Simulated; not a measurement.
Computed with an electronic-structure code, DFT PBE, scalar-relativistic, plane waves, PAW. Settings: cutoff 420 eV, Γ-centred meshes spaced at most about 0.3 Å⁻¹, and about 0.25 Å⁻¹ or finer for metals (2π included), Gaussian smearing. No spin polarisation.

Temperature and zero-point effects are left out.

Two relaxed structures of HfCl5:

A.

```cif
data_structure
_symmetry_space_group_name_H-M 'P-62m'
_symmetry_Int_Tables_number 189
_cell_length_a 8.1846
_cell_length_b 8.1846
_cell_length_c 3.1599
_cell_angle_alpha 90.000
_cell_angle_beta 90.000
_cell_angle_gamma 120.000
_cell_volume 183.31
loop_
_atom_site_label
_atom_site_type_symbol
_atom_site_symmetry_multiplicity
_atom_site_Wyckoff_symbol
_atom_site_fract_x
_atom_site_fract_y
_atom_site_fract_z
_atom_site_occupancy
Hf1 Hf 1 b 0.00000 0.00000 0.50000 1
Cl1 Cl 3 f 0.00000 0.76751 0.00000 1
Cl2 Cl 2 d 0.33333 0.66667 0.50000 1
```

B.

```cif
data_structure
_symmetry_space_group_name_H-M 'R-3m:H'
_symmetry_Int_Tables_number 166
_cell_length_a 6.9134
_cell_length_b 6.9134
_cell_length_c 9.9294
_cell_angle_alpha 90.000
_cell_angle_beta 90.000
_cell_angle_gamma 120.000
_cell_volume 411.00
loop_
_atom_site_label
_atom_site_type_symbol
_atom_site_symmetry_multiplicity
_atom_site_Wyckoff_symbol
_atom_site_fract_x
_atom_site_fract_y
_atom_site_fract_z
_atom_site_occupancy
Hf1 Hf 3 a 0.00000 0.00000 0.00000 1
Cl1 Cl 9 d 0.16667 0.33333 0.83333 1
Cl2 Cl 6 c 0.33333 0.66667 0.26766 1
```

Problem. Which would you expect to be lower, and how large is the difference?

Solution. A is lower, by 212 meV/atom. A has space group P-62m (No. 189), 30.6 Å³/atom and no gap on its mesh; B has space group R-3m (No. 166), 22.8 Å³/atom and no gap. Counting Cl atoms around Hf (those within 1.25 times the shortest such distance or 1.15 times the sum of covalent radii), A and B both have Hf 6. B holds Cl–Cl pairs (shortest 2.01 Å); in A the shortest Cl–Cl distance is 3.16 Å. Both come from invented guesses. The lowest form computed isn't among them: it has space group R-3m (No. 166), 33.6 Å³/atom and lies 38 meV/atom below the best shown.

Weakly bound directions are ill-defined at this level, which has no dispersion term (P-62m), and this can change margins and order among such cells. Spin–orbit coupling, which can matter for Hf, is left out. In P-62m, R-3m an odd number of electrons in the primitive cell allows no gap without spin; a larger cell or a magnetic state could open one. A magnetic state wasn't ruled out in cells without spin, among them P-62m, R-3m. Cells relaxed within their symmetry can be saddle points. Some structure types and database cells were kept out of the candidates from the start, so a known form may be missing.
